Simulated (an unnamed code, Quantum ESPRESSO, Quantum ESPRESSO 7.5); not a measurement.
# Work function of Re(0001), 4 layers, one monolayer of S on hcp sites

How much energy does it take to lift an electron out of Re(0001), 4 layers, one monolayer of S on hcp sites, and how far do the settings matter?

Method: plane-wave DFT, PBE, GBRV ultrasoft pseudopotentials (geometry and cross-check by the unnamed code with PAW datasets; geometry under PBE), in Quantum ESPRESSO 7.5.

## 1. The structure

The cell holds 5 atoms: 4 Re and 1 S. Cell: a = 2.760 Å, b = 2.760 Å, c = 25.686 Å, α = 90.0°, β = 90.0°, γ = 60.0°. It derives from Re. Vacuum lies along c.

## 2. Geometry from the unnamed code

The geometry comes first, from a plane-wave PAW code, so that the later runs on this slab share one structure.

File input.yaml:

```yaml
crystal:
  lattice:
    - [2.76, 0.0, 0.0]
    - [1.38, 2.3902301144, 0.0]
    - [0.0, 0.0, 25.6861]
  atoms:
    - { symbol: Re, position: [0.6666666667, 0.6666666667, 0.3231319663] }
    - { symbol: Re, position: [0.0, 0.0, 0.409898739] }
    - { symbol: Re, position: [0.6666666667, 0.6666666667, 0.4966655117] }
    - { symbol: Re, position: [0.0, 0.0, 0.5834322844] }
    - { symbol: S, position: [0.6666666667, 0.6666666667, 0.6614354365] }
kpoints:
  mp_grid: { grid: [12, 12, 1] }
hamiltonian:
  xc: pbe
scf:
  occupations: { method: fermi_dirac, width: 0.1 }
  convergence: { dr2_threshold: 1.0e-08 }
efield:
  axis: 3
  dipole_correction: true
  ramp_position: 0.97
  ramp_width: 0.04
relax:
  f_tol: 0.01
  constraints: [{ sites: [0, 1] }]
output:
  write_potential: true
  write_density: true
  volumetric_format: npy
```

On the command line:

```
$ dft run input.yaml --threads 4 --pin off --max-ram 8192MiB --backend cpu --events-out ev --progress --plain --runs-dir out
```

Numbers of over 12 decimals in the logs are rounded to 6 here.

Output:

```text
Engine: dft, x86_64-unknown-linux-gnu
Pseudopotentials: kind: paw
Pseudopotential: Re, paw, valence charge 15, recommended cutoff 420 eV (normal), Re.paw
Pseudopotential: S, paw, valence charge 6, recommended cutoff 420 eV (normal), S.paw
Functional definition: PBE
  parameter kappa = 0.804
  parameter beta = 0.066725
  exchange = pbe_x(kappa = kappa, mu = beta*pi^2/3)
  correlation = pbe_c(beta = beta)
Crystal: 5 atoms, lattice volume = 169.452 Å³
Basis set: ecut = 420 eV, 3319 PW (Γ), exchange–correlation on 40×40×360 points (8 copies of the dense FFT grid, shifted against one another)
Bands: 40, of which v1, the nominal top of the filled ones, is band 33 counted from 1 (32 counted from 0)
Symmetry: 6 space group operations
Space group: P3m1 (ITA 156), of the structure as read, at distance tolerance 5.5e-5 Å
k-points: 19 of 144 (time reversal used)
Non-local potential: Re, projectors of the file, l = 0: 3, l = 1: 2, l = 2: 2, l = 3: 1
Non-local potential: S, projectors of the file, l = 0: 2, l = 1: 2, l = 2: 2
PAW form: soft (Blöchl's): semilocal exchange-correlation on the pseudo side does not see the compensation charge
PAW one-centre angular grid: Re, 590 points (default); XC on 64 Gauss nodes
PAW one-centre angular grid: S, 110 points (default); XC on 64 Gauss nodes
Initial density: superposition of atomic densities (neutral atoms: chi_scale 0, normalization atom), corrected by the library's trained network
Initial wavefunctions: pseudopotential atomic-orbital guess
Functional: x = pbe(κ = 0.804, μ = 0.219515), c = pbe(β = 0.066725)
SCF iter   1: F=—  HF=-44373.104907 eV  |F-HF|=—  |Δ(HF+E_count)|=         —  Δρ=1.29e-2  dr2=9.56e0  ethr=1.77e-3  p=0.045 e·Å  D=4.81e-2 V/Å  ΔV_dip=-1.23 eV  dr2_dipole=5.25e0  V_vac-E_F(+/−)=4.06/5.29 eV  ⟨swp⟩=8.7  Hψ=3839  notcnv=0
efield: sawtooth ramp at fractional position 0.9700 (set: `efield.ramp_position`, or a place that a band, a saddle search or an elastic batch's reference lends), width 0.0400; the density the first Hamiltonian is built on has a dipole p = 0.045 e·Å; the dipole correction subtracts the counter field D = 4.81e-2 V/Å, which shifts the + side's vacuum level by -1.23 eV against the − side's; the planar-averaged density in the ramp window peaks in size at 1.1e-5 e/Å³
preconditioner: auto → LDOS  [metal: Δε(μ)=0.026 eV  Ē_g=5.981 eV  σ=0.100 eV  W_gap=0.07  n_scr=18 (ndim 8)  ℏωp=16.6 eV  f_vac=0.523  D(μ)=4.09/eV (n_scr^D=16)  β→1.0]
SCF iter   2: F=—  HF=-44372.962678 eV  |F-HF|=—  |Δ(HF+E_count)|=   1.42e-1  Δρ=4.02e-3  dr2=5.64e-2  ethr=1.77e-3  p=0.028 e·Å  D=2.97e-2 V/Å  ΔV_dip=-0.76 eV  dr2_dipole=1.55e-3  V_vac-E_F(+/−)=4.28/5.05 eV  ⟨swp⟩=2.1  Hψ=1118  notcnv=0  defer=1
SCF iter   3: F=—  HF=-44372.962296 eV  |F-HF|=—  |Δ(HF+E_count)|=   3.82e-4  Δρ=2.87e-3  dr2=4.47e-2  ethr=8.55e-5  p=0.025 e·Å  D=2.66e-2 V/Å  ΔV_dip=-0.68 eV  dr2_dipole=1.53e-3  V_vac-E_F(+/−)=4.42/5.10 eV  ⟨swp⟩=2.5  Hψ=1589  notcnv=0  defer=1
SCF iter   4: F=—  HF=-44372.952648 eV  |F-HF|=—  |Δ(HF+E_count)|=   9.65e-3  Δρ=5.67e-4  dr2=1.69e-3  ethr=6.78e-5  p=0.027 e·Å  D=2.89e-2 V/Å  ΔV_dip=-0.74 eV  dr2_dipole=1.72e-4  V_vac-E_F(+/−)=4.33/5.07 eV  ⟨swp⟩=2.1  Hψ=1277  notcnv=0  defer=1
SCF iter   5: F=—  HF=-44372.952275 eV  |F-HF|=—  |Δ(HF+E_count)|=   3.73e-4  Δρ=1.06e-4  dr2=4.06e-5  ethr=2.56e-6  p=0.026 e·Å  D=2.83e-2 V/Å  ΔV_dip=-0.73 eV  dr2_dipole=7.21e-6  V_vac-E_F(+/−)=4.34/5.07 eV  ⟨swp⟩=2.9  Hψ=1368  notcnv=0  defer=1
SCF iter   6: F=—  HF=-44372.952340 eV  |F-HF|=—  |Δ(HF+E_count)|=   6.49e-5  Δρ=4.17e-5  dr2=8.89e-6  ethr=6.15e-8  p=0.026 e·Å  D=2.82e-2 V/Å  ΔV_dip=-0.73 eV  dr2_dipole=4.97e-10  V_vac-E_F(+/−)=4.34/5.07 eV  ⟨swp⟩=2.9  Hψ=1523  notcnv=0  defer=1
SCF iter   7: F=—  HF=-44372.952338 eV  |F-HF|=—  |Δ(HF+E_count)|=   2.23e-6  Δρ=1.24e-5  dr2=4.19e-7  ethr=1.35e-8  p=0.026 e·Å  D=2.82e-2 V/Å  ΔV_dip=-0.72 eV  dr2_dipole=7.81e-9  V_vac-E_F(+/−)=4.34/5.07 eV  ⟨swp⟩=2.7  Hψ=1312  notcnv=0  defer=1
SCF iter   8: F=—  HF=-44372.952338 eV  |F-HF|=—  |Δ(HF+E_count)|=   3.62e-7  Δρ=4.67e-6  dr2=6.01e-8  ethr=6.34e-10  p=0.026 e·Å  D=2.82e-2 V/Å  ΔV_dip=-0.72 eV  dr2_dipole=9.70e-10  V_vac-E_F(+/−)=4.34/5.07 eV  ⟨swp⟩=2.1  Hψ=1335  notcnv=0  defer=1
SCF iter   9: F=-44372.952338 eV  HF=-44372.952338 eV  |F-HF|=1.22e-8  |Δ(HF+E_count)|=   5.84e-8  Δρ=1.27e-6  dr2=5.84e-9  ethr=1.52e-11  p=0.026 e·Å  D=2.82e-2 V/Å  ΔV_dip=-0.72 eV  dr2_dipole=3.19e-11  V_vac-E_F(+/−)=4.34/5.07 eV  ⟨swp⟩=11.1  Hψ=5953  notcnv=0
SCF 1 converged in 9 iterations: F = -44372.952338 eV  dr2 = 5.84e-9
  greatest PAW one-centre occupation: 1.000 electrons in one spin orbital (limit 2), on the Re atom at site 2 (counted from 0), in its partial waves of l = 0
relax step   1: F+E_penalty+E_count = -44372.95233799 eV  Δ(F+E_penalty+E_count) = +0.000e0 eV  max|allowed force component| = 2.545e0 eV/Å  Δτ_max = 0.0000 Å  (9 SCF iters, accepted)
Initial density: handed on by an earlier stage of this run
Initial wavefunctions: those handed on with the density
iter 1 solved again at ethr=1.42e-3 eV; its pass at ethr=3.10e-3 eV (dr2=9.39e-1 eV) is discarded
SCF iter   1: F=—  HF=-44373.505119 eV  |F-HF|=—  |Δ(HF+E_count)|=         —  Δρ=1.10e-2  dr2=9.57e-1  ethr=1.42e-3  p=0.026 e·Å  D=2.82e-2 V/Å  ΔV_dip=-0.72 eV  dr2_dipole=3.21e-2  V_vac-E_F(+/−)=4.38/5.11 eV  ⟨swp⟩=1.2  Hψ=3397  notcnv=0
efield: sawtooth ramp at fractional position 0.9700 (set: `efield.ramp_position`, or a place that a band, a saddle search or an elastic batch's reference lends), width 0.0400; the density the first Hamiltonian is built on has a dipole p = 0.026 e·Å; the dipole correction subtracts the counter field D = 2.82e-2 V/Å, which shifts the + side's vacuum level by -0.72 eV against the − side's; the planar-averaged density in the ramp window peaks in size at 7.9e-7 e/Å³
preconditioner: auto → LDOS  [metal: Δε(μ)=0.092 eV  Ē_g=6.237 eV  σ=0.100 eV  W_gap=0.22  n_scr=18 (ndim 8)  ℏωp=16.6 eV  f_vac=0.531  D(μ)=3.09/eV (n_scr^D=14)  β→1.0]
SCF iter   2: F=—  HF=-44373.505676 eV  |F-HF|=—  |Δ(HF+E_count)|=   5.57e-4  Δρ=8.67e-3  dr2=6.21e-1  ethr=1.42e-3  p=0.052 e·Å  D=5.57e-2 V/Å  ΔV_dip=-1.43 eV  dr2_dipole=3.48e-4  V_vac-E_F(+/−)=3.70/5.13 eV  ⟨swp⟩=3.0  Hψ=1295  notcnv=0
SCF iter   3: F=—  HF=-44373.429803 eV  |F-HF|=—  |Δ(HF+E_count)|=   7.59e-2  Δρ=1.58e-3  dr2=1.83e-2  ethr=9.42e-4  p=0.026 e·Å  D=2.76e-2 V/Å  ΔV_dip=-0.71 eV  dr2_dipole=7.79e-6  V_vac-E_F(+/−)=4.43/5.14 eV  ⟨swp⟩=2.6  Hψ=1346  notcnv=0
[...]
SCF iter   3: F=—  HF=-44373.460600 eV  |F-HF|=—  |Δ(HF+E_count)|=   2.53e-2  Δρ=1.65e-3  dr2=1.93e-2  ethr=3.59e-4  p=0.029 e·Å  D=3.11e-2 V/Å  ΔV_dip=-0.80 eV  dr2_dipole=2.31e-4  V_vac-E_F(+/−)=4.31/5.10 eV  ⟨swp⟩=2.2  Hψ=1307  notcnv=0
SCF iter   4: F=—  HF=-44373.456750 eV  |F-HF|=—  |Δ(HF+E_count)|=   3.85e-3  Δρ=3.06e-4  dr2=3.20e-4  ethr=2.92e-5  p=0.031 e·Å  D=3.30e-2 V/Å  ΔV_dip=-0.85 eV  dr2_dipole=4.60e-6  V_vac-E_F(+/−)=4.26/5.11 eV  ⟨swp⟩=2.8  Hψ=1294  notcnv=0
SCF iter   5: F=—  HF=-44373.456759 eV  |F-HF|=—  |Δ(HF+E_count)|=   8.97e-6  Δρ=7.00e-5  dr2=5.10e-6  ethr=4.86e-7  p=0.031 e·Å  D=3.28e-2 V/Å  ΔV_dip=-0.84 eV  dr2_dipole=4.71e-8  V_vac-E_F(+/−)=4.26/5.11 eV  ⟨swp⟩=2.4  Hψ=1240  notcnv=0
SCF iter   6: F=—  HF=-44373.456814 eV  |F-HF|=—  |Δ(HF+E_count)|=   5.47e-5  Δρ=1.72e-5  dr2=6.21e-7  ethr=7.73e-9  p=0.031 e·Å  D=3.29e-2 V/Å  ΔV_dip=-0.84 eV  dr2_dipole=1.26e-7  V_vac-E_F(+/−)=4.26/5.11 eV  ⟨swp⟩=2.9  Hψ=1525  notcnv=0
SCF iter   7: F=—  HF=-44373.456814 eV  |F-HF|=—  |Δ(HF+E_count)|=   3.02e-7  Δρ=5.94e-6  dr2=1.37e-7  ethr=9.41e-10  p=0.031 e·Å  D=3.28e-2 V/Å  ΔV_dip=-0.84 eV  dr2_dipole=2.66e-9  V_vac-E_F(+/−)=4.26/5.11 eV  ⟨swp⟩=2.6  Hψ=1198  notcnv=0
SCF iter   8: F=-44373.456814 eV  HF=-44373.456814 eV  |F-HF|=1.28e-8  |Δ(HF+E_count)|=   5.62e-8  Δρ=1.73e-6  dr2=5.36e-9  ethr=1.52e-11  p=0.031 e·Å  D=3.28e-2 V/Å  ΔV_dip=-0.84 eV  dr2_dipole=8.34e-11  V_vac-E_F(+/−)=4.26/5.11 eV  ⟨swp⟩=9.4  Hψ=6295  notcnv=0
SCF 3 converged in 8 iterations: F = -44373.456814 eV  dr2 = 5.36e-9
relax step   3: F+E_penalty+E_count = -44373.45681404 eV  Δ(F+E_penalty+E_count) = -2.991e-2 eV  max|allowed force component| = 2.700e-1 eV/Å  Δτ_max = 0.1134 Å  (8 SCF iters, accepted)
[...]
relax step   4: F+E_penalty+E_count = -44373.46319714 eV  Δ(F+E_penalty+E_count) = -6.383e-3 eV  max|allowed force component| = 2.472e-2 eV/Å  Δτ_max = 0.0581 Å  (7 SCF iters, accepted)
SCF iter   1: F=—  HF=-44373.463381 eV  |F-HF|=—  |Δ(HF+E_count)|=         —  Δρ=3.82e-4  dr2=8.01e-4  ethr=1.21e-5  p=0.031 e·Å  D=3.32e-2 V/Å  ΔV_dip=-0.85 eV  dr2_dipole=8.48e-6  V_vac-E_F(+/−)=4.26/5.12 eV  ⟨swp⟩=2.1  Hψ=1408  notcnv=0
efield: sawtooth ramp at fractional position 0.9700 (set: `efield.ramp_position`, or a place that a band, a saddle search or an elastic batch's reference lends), width 0.0400; the density the first Hamiltonian is built on has a dipole p = 0.031 e·Å; the dipole correction subtracts the counter field D = 3.32e-2 V/Å, which shifts the + side's vacuum level by -0.85 eV against the − side's; the planar-averaged density in the ramp window peaks in size at 4.9e-7 e/Å³
preconditioner: auto → LDOS  [metal: Δε(μ)=0.103 eV  Ē_g=6.271 eV  σ=0.100 eV  W_gap=0.25  n_scr=18 (ndim 8)  ℏωp=16.6 eV  f_vac=0.533  D(μ)=2.94/eV (n_scr^D=14)  β→1.0]
SCF iter   2: F=—  HF=-44373.463326 eV  |F-HF|=—  |Δ(HF+E_count)|=   5.48e-5  Δρ=1.30e-4  dr2=1.34e-4  ethr=1.21e-6  p=0.031 e·Å  D=3.34e-2 V/Å  ΔV_dip=-0.86 eV  dr2_dipole=8.04e-6  V_vac-E_F(+/−)=4.26/5.11 eV  ⟨swp⟩=2.0  Hψ=1216  notcnv=0
SCF iter   3: F=—  HF=-44373.463314 eV  |F-HF|=—  |Δ(HF+E_count)|=   1.19e-5  Δρ=4.89e-5  dr2=1.93e-5  ethr=2.03e-7  p=0.031 e·Å  D=3.31e-2 V/Å  ΔV_dip=-0.85 eV  dr2_dipole=4.60e-7  V_vac-E_F(+/−)=4.26/5.11 eV  ⟨swp⟩=2.1  Hψ=1086  notcnv=0
SCF iter   4: F=—  HF=-44373.463307 eV  |F-HF|=—  |Δ(HF+E_count)|=   7.48e-6  Δρ=7.30e-6  dr2=2.22e-7  ethr=2.93e-8  p=0.031 e·Å  D=3.31e-2 V/Å  ΔV_dip=-0.85 eV  dr2_dipole=2.59e-8  V_vac-E_F(+/−)=4.26/5.11 eV  ⟨swp⟩=2.6  Hψ=1123  notcnv=0
SCF iter   5: F=—  HF=-44373.463307 eV  |F-HF|=—  |Δ(HF+E_count)|=   5.90e-7  Δρ=2.46e-6  dr2=3.30e-8  ethr=3.37e-10  p=0.031 e·Å  D=3.31e-2 V/Å  ΔV_dip=-0.85 eV  dr2_dipole=4.32e-11  V_vac-E_F(+/−)=4.26/5.11 eV  ⟨swp⟩=2.8  Hψ=1425  notcnv=0
SCF iter   6: F=-44373.463307 eV  HF=-44373.463307 eV  |F-HF|=3.22e-9  |Δ(HF+E_count)|=   6.26e-9  Δρ=7.62e-7  dr2=3.37e-9  ethr=1.52e-11  p=0.031 e·Å  D=3.31e-2 V/Å  ΔV_dip=-0.85 eV  dr2_dipole=1.07e-10  V_vac-E_F(+/−)=4.26/5.11 eV  ⟨swp⟩=10.6  Hψ=5672  notcnv=0
SCF 5 converged in 6 iterations: F = -44373.463307 eV  dr2 = 3.37e-9
relax step   5: F+E_penalty+E_count = -44373.46330743 eV  Δ(F+E_penalty+E_count) = -1.103e-4 eV  max|allowed force component| = 1.307e-3 eV/Å  Δτ_max = 0.0063 Å  (6 SCF iters, accepted)
NSCF: frozen V_eff on 19 k-points
the band table was solved once a step of the walk had ended and its energy, with any forces and stress, was formed, with the checks that follow a solve (3402 applications of the Hamiltonian). They found nothing against the state; the energy, forces and stress were not computed again (output.eigenvalues in the input reference)
WARN: The input density's exchange-correlation potential varies sharply where the density is thin. Do not read a vacuum level from v_tot or v_xc, or from such a field of the output density. On a cell that repeats whose density bears no net charge and no dipole along the vacuum's axis use v_es (v_loc + v_h of the components); under efield.dipole_correction with no amplitude use v_es + v_field, which holds any external [...]
SCF converged after 6 iterations
Free energy (F): -44373.463307 eV
Harris-Foulkes:  -44373.463307 eV  (|F-HF|=3.22e-9)
Internal energy: -44373.363083 eV  (E = F + TS)
E sigma→0 (E₀):  -44373.413195 eV
Entropy (-TS):   -0.100225 eV (-20.045 meV/atom)
Fermi energy:    6.709457 eV
Dipole field:    D = 0.033133 V/Å  (p = 0.031028 e·Å, saw-weighted, corrected)
Work function:   Φ+ = 4.2627 eV   Φ− = 5.1138 eV
Levels:          The Fermi level and band energies are counted from a zero that moves with the ramp; work functions are not
--- Per-component energies (eV) ---
  E_band       = -1341.219335
  E_kinetic    = 2275.037579
  E_local      = -100849.238032  (includes V_loc(G=0)·N_el)
  E_nonlocal   = 223.729727
  E_hartree    = 49445.957742
  E_xc         = -1713.734254
  E_vxc        = -1304.759319  (∫ρ·V_xc dr)
  E_paw        = -35236.510621  (= ΣΔE_a)
  E_vpaw       = -578.905197  (= ΣTr[D̂ρ^β])
  E_aug_tail   = -0.000303  (compensation charges beyond the density's cutoff)
  E_efield     = 0.000514  (sawtooth field / dipole correction)
  E_vefield    = 1.012010  (∫n·V_field dr)
  E_ewald      = 41481.394565
  E_smearing   = -0.100225  (= −TS)
  E_closure    = 0.000000  (closes the sum)
  Σ components = -44373.463307   (vs F -44373.463307, Δ=0.00e0)
--- Forces (eV/Å), atoms counted from 1 ---
  atom   1  Re     0.00000000    -0.00000000     0.78653364
  atom   2  Re    -0.00000000     0.00000000    -0.78479414
  atom   3  Re    -0.00000000    -0.00000000    -0.00130695
  atom   4  Re     0.00000000     0.00000000    -0.00124408
  atom   5  S      0.00000000    -0.00000000     0.00080780
  max |Σ_I F_I| component: 3.72e-6 eV/Å
--- Band table (eV; the first three rows and the last of 19) ---
  k-point 0: bands = [... 29 lower, 5.2787, 5.2787, 5.7358, 5.7358, 6.3868, 6.3868, 6.8644, 7.8679, ... 3 higher]
  k-point 1: bands = [... 29 lower, 5.1730, 5.4929, 5.6803, 5.8992, 6.1745, 6.2888, 6.5121, 7.7436, ... 3 higher]
  k-point 2: bands = [... 29 lower, 5.4512, 5.5415, 5.6628, 5.9812, 6.1549, 6.3632, 6.7514, 7.5906, ... 3 higher]
  k-point 18: bands = [... 29 lower, 5.1528, 5.1664, 5.7091, 6.5087, 7.2964, 8.8082, 8.8862, 9.1556, ... 3 higher]
--- Relaxed structure (5 steps of the walk, 5 accepted, 0 SCFs on fresh bases) ---
  F+E_penalty+E_count = -44373.46330743 eV   max|allowed force component| = 1.307e-3 eV/Å
  atoms:
    - { symbol: Re, position: [0.666667, 0.666667, 0.323132] }
    - { symbol: Re, position: [-2.22044604937956e-17, -2.2204460493795604e-17, 0.409899] }
    - { symbol: Re, position: [0.666667, 0.666667, 0.497995] }
    - { symbol: Re, position: [-2.0400742595334036e-17, -2.2204460493795604e-17, 0.585178] }
    - { symbol: S, position: [0.666667, 0.666667, 0.651507] }
```

Wall time 23 s (4 threads of Intel Xeon Platinum 8175M at 2.50GHz (Skylake/Cascade Lake), shared host); peak memory 0.54 GiB; 87 s of CPU time.

Step by step:

| step | energy less that of the first step (eV) | largest force component (eV/Å) |
| --- | --- | --- |
| 1 | 0.0000 | 2.5448 |
| 2 | -0.4746 | 0.8880 |
| 3 | -0.5045 | 0.2700 |
| 4 | -0.5109 | 0.0247 |
| 5 | -0.5110 | 0.0013 |

The atoms that moved most (Å):

| atom | dx | dy | dz | length |
| --- | --- | --- | --- | --- |
| S5 | 0.000 | 0.000 | -0.255 | 0.255 |
| Re4 | 0.000 | 0.000 | 0.045 | 0.045 |
| Re3 | 0.000 | 0.000 | 0.034 | 0.034 |

The relaxed structure:

```xyz
5
Lattice="2.7600 0.0000 0.0000 1.3800 2.3902 0.0000 0.0000 0.0000 25.6861" Properties=species:S:1:pos:R:3
Re    2.7600    1.5935    8.3000
Re    0.0000    0.0000   10.5287
Re    2.7600    1.5935   12.7915
Re    0.0000    0.0000   15.0309
S     2.7600    1.5935   16.7347
```

The relaxation lowers the energy by 102 meV an atom. Held were the atoms numbered 1 and 2; the forces quoted are those on the free ones.

Numbers from this step:

| Quantity | Value |
| --- | --- |
| free energy | -44373.4633 eV |
| energy at zero smearing | -44373.4132 eV |
| smearing term TS | 0.1002 eV |
| Fermi energy | 6.709 eV |
| symmetry operations | 6 |
| work function of the upper face | 4.263 eV |
| work function of the lower face | 5.114 eV |
| dipole along the normal | 0.03103 e·Å |

(Part 1 of 7 ends here.)

[Logs are printed without paths, hosts, clocks, repeated set-up lines and the standing remarks that a program may print on its own settings, such as how far it seeks lower states.]

[Hosts, paths, dates, database ids (printed as entryN), source tags and the programs' standing remarks are cut or masked in the printed files.]

[Maps of the electrostatic potential energy from the unnamed code leave out the sawtooth potential of an applied field or a dipole correction, so their vacuum need not be flat; planar profiles and work functions include it.]
